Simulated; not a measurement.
MgZnO2 as one 4-atom ordering (P3m1) on the wurtzite lattice at its r2SCAN geometry, run in a plane-wave code at 2 levels of theory. Spin-unpolarised throughout. Whether this structure exists isn't addressed.

The HSE06 input:
```yaml
crystal:
  lattice:
    - [3.2606961014, 0.0, 0.0]
    - [-1.6303480507, 2.8238456578, 0.0]
    - [0.0, 0.0, 5.1291402849]
  atoms:
    - { symbol: Mg, position: [0.3333333333, 0.6666666667, -0.0087072364] }
    - { symbol: Zn, position: [0.6666666667, 0.3333333333, 0.4974106029] }
    - { symbol: O, position: [0.3333333333, 0.6666666667, 0.378012495] }
    - { symbol: O, position: [0.6666666667, 0.3333333333, 0.8832841384] }
kpoints:
  mp_grid: { grid: [6, 6, 4] }
  band_path:
    path:
      - [0.0, 0.0, 0.0]
      - [0.5, 0.0, 0.0]
      - [0.3333333333, 0.3333333333, 0.0]
      - [0.0, 0.0, 0.5]
      - [0.5, 0.0, 0.5]
      - [0.3333333333, 0.3333333333, 0.5]
    npoints: 1
hamiltonian:
  xc: hse06
scf:
  occupations: { method: fixed }
  n_extra_bands: 5
output:
  forces: true
  stress: true
  eigenvalues: true
  write_density: true
  write_potential: true
  elf: true
  volumetric_format: npy
```

Main results, then, where recorded, the levels near the gap in eV from the Fermi energy (columns number the bands from 0), one row a point of the path (Γ, M, K, A, L, H):
```
Crystal: 4 atoms, lattice volume = 47.228 Å³
Symmetry: 6 space group operations
Space group: P3m1 (ITA 156)
```
```
Basis set: ecut = 420 eV, 953 PW (Γ)
k-points: 24 of 144 (time reversal used)
SCF 1 stopped early in 3 iterations: F = -6380.853047 eV  dr2 = 2.28e-5
Exchange kernel: α = 0.2500, screened, ω = 0.2079 Å⁻¹, Wigner–Seitz truncation, v(0) = 1044.6195 eV·Å³, q-mesh 6×6×4
SCF 2 stopped early in 7 iterations: F = -6380.889544 eV  dr2 = 9.00e-7
hybrid outer 1: dexx = +1.595e-2 eV, tail = 8.21e-5 eV
SCF 3 converged in 6 iterations: F = -6380.888838 eV  dr2 = 5.38e-10
hybrid outer 2: dexx = +1.005e-6 eV, tail = 2.55e-8 eV, Δε = 4.61e-3 eV, ΔF = 4.37e-3 eV/Å
Free energy (F): -6380.888838 eV
Fermi energy:    5.094630 eV
--- Forces (eV/Å), atoms counted from 1 ---
  atom   1  Mg      0.00000      0.00000      0.02602
  atom   2  Zn      0.00000      0.00000    -0.02583
  atom   3  O       0.00000      0.00000    -0.03684
  atom   4  O       0.00000      0.00000      0.03641
--- Stress (GPa, compression-positive) ---
        0.777349       0.000000       0.000000
        0.000000       0.777349       0.000000
        0.000000       0.000000       0.761787
  P = ⅓ Tr σ = 0.7722 GPa (7.722 kbar)
```
```tsv
band_13	band_14	band_15	band_16	band_17	band_18	band_19
-1.363	-0.223	0.000	0.000	3.537	8.774	11.088
-2.661	-2.074	-1.365	-0.834	8.576	9.150	9.676
-2.588	-2.035	-1.805	-1.747	9.521	9.995	10.326
-1.277	-1.277	-0.062	-0.062	5.768	6.822	13.441
-1.769	-1.713	-1.150	-0.851	8.002	8.362	11.099
-2.949	-2.340	-1.245	-0.804	9.675	10.171	10.640
```

With HSE06 the gap is 3.54 eV and direct, at Γ.

Task: Another run on the same cell gave
```
Basis set: ecut = 420 eV, 953 PW (Γ)
k-points: 24 of 144 (time reversal used)
SCF 1 stopped early in 3 iterations: F = -6380.852240 eV  dr2 = 2.25e-5
SCF 2 stopped early in 7 iterations: F = -6381.296517 eV  dr2 = 2.79e-6
hybrid outer 1: dexx = +2.079e-2 eV, tail = 9.91e-5 eV
SCF 3 converged in 6 iterations: F = -6381.295935 eV  dr2 = 6.98e-10
hybrid outer 2: dexx = +1.133e-6 eV, tail = 3.37e-8 eV, Δε = 4.68e-3 eV, ΔF = 4.26e-3 eV/Å
Free energy (F): -6381.295935 eV
Fermi energy:    4.698608 eV
--- Forces (eV/Å), atoms counted from 1 ---
  atom   1  Mg      0.00000      0.00000      0.02454
  atom   2  Zn      0.00000      0.00000    -0.02485
  atom   3  O       0.00000      0.00000    -0.02938
  atom   4  O       0.00000      0.00000      0.02948
--- Stress (GPa, compression-positive) ---
        0.659265       0.000000       0.000000
        0.000000       0.659265       0.000000
        0.000000       0.000000       0.652019
  P = ⅓ Tr σ = 0.6569 GPa (6.569 kbar)
```
```tsv
band_13	band_14	band_15	band_16	band_17	band_18	band_19
-1.374	-0.223	0.000	0.000	4.239	9.519	11.848
-2.686	-2.091	-1.384	-0.844	9.325	9.897	10.420
-2.610	-2.057	-1.824	-1.766	10.252	10.745	11.093
-1.287	-1.287	-0.067	-0.067	6.510	7.563	14.198
-1.783	-1.729	-1.163	-0.861	8.738	9.100	11.868
-2.974	-2.367	-1.258	-0.813	10.417	10.920	11.393
```
Which level of theory gave it?

Result: It is PBE0, judged by the exchange loop and the size of the gap (a near hybrid could fit too), on 6×6×4; the blocks that differ from the first input, but for the band path:
```yaml
hamiltonian:
  xc: pbe0
```
The PBE0 gap is direct at Γ: 4.24 eV. With the atoms held, the mean pressure is +0.7 GPa (compression positive). The stress of a hybrid is loosely converged here.

Totals of different functionals can't be compared.

The meshes of the hybrids are coarse, so their gaps aren't converged to the digits shown.

Wall-clock times with 4 atoms in the input: PBE band structure, 9.5 s; r2SCAN relaxation, 39 s; PBE relaxation, 60 s; HSE06 single point, 64 s; PBE0 single point, 66 s. They ran on 2 threads of Arm Neoverse V1. Launch command: `dft run input.yaml --threads 2 --pin off --max-ram 2211MiB --backend cpu --events-out ev --progress --plain --runs-dir out`. This isn't a like-for-like benchmark. The hosts were shared, so the times are rough. The program was a development build.
